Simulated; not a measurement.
Theory: DFT PBE, scalar-relativistic, plane waves, PAW. All cells share a 420 eV cutoff and Γ-centred k meshes spaced about 0.3 Å⁻¹ or finer (0.25 for metals, 2π included). No spin polarisation.

Temperature and zero-point effects are left out.

Two forms of TaCl2F were relaxed alike.

1.

```xyz
8
Lattice="7.5291 -2.0610 0.0000 7.5291 2.0610 0.0000 -1.6258 0.0000 6.2986" Properties=species:S:1:pos:R:3 pbc="T T T"
Ta   -0.3373    0.0000    1.3074
Ta   13.7698    0.0000    4.9912
Cl    1.9454    0.0000    0.5020
Cl   11.4871    0.0000    5.7966
Cl    0.8046    0.0000    3.5670
Cl   12.6278    0.0000    2.7316
F     7.1583    0.0000    1.4368
F     6.2741    0.0000    4.8618
```

2.

```xyz
8
Lattice="3.0874 -4.6552 0.0000 3.0874 4.6552 0.0000 -1.7070 0.0000 6.7836" Properties=species:S:1:pos:R:3 pbc="T T T"
Ta    3.0874    3.4053    0.0000
Ta    3.0874   -3.4053    0.0000
Cl    4.2111   -1.6120    1.4431
Cl    0.2567   -1.6120    5.3405
Cl    0.2567    1.6120    5.3405
Cl    4.2111    1.6120    1.4431
F     1.0316    0.0000    1.3249
F     3.4361    0.0000    5.4587
```

Question: Which would you expect to be lower, and how large is the difference?

Answer: Cell 1 is lower, by 94 meV/atom. Cell 1 has space group C2/m (No. 12), 24.4 Å³/atom and no gap on its mesh; cell 2 has space group C2/m (No. 12), 24.4 Å³/atom and a gap of 0.69 eV. Counting Cl or F atoms around Ta (for each partner element, those within 1.25 times its shortest distance or 1.15 times the sum of covalent radii, where it is the nearest in units of that sum or under 1.3), cell 1 and cell 2 both have Ta 6. Both come from trial cells of a structure search.

No dispersion correction is applied, so the spacing and binding between layers, chains or molecules are poorly described (C2/m at 24.4 Å³/atom), and this can change margins and order among such cells. Spin–orbit coupling, which can matter for Ta, is left out. Kohn–Sham gaps at this level usually fall short of measured ones. Trial moments fell under 0.15 μB along the way in C2/m; another start might hold them. With atoms moved at random, cell 1 and cell 2 came back.

Wall times, where recorded: PBE single point (2 runs, 8 atoms), 54 s each on one thread; PBE cell relaxation (2 runs, 8 atoms), 49 s to 16 min each on one thread; PBE phonon run, 45 min on 3 threads. They ran on Arm Neoverse V1. Launch command of the longest: `dft run input.yaml --threads 3 --pin off --max-ram 7680MiB --backend cpu --events-out ev --progress --plain --runs-dir out`. This isn't a like-for-like benchmark. The hosts were shared, and the program was a development build.
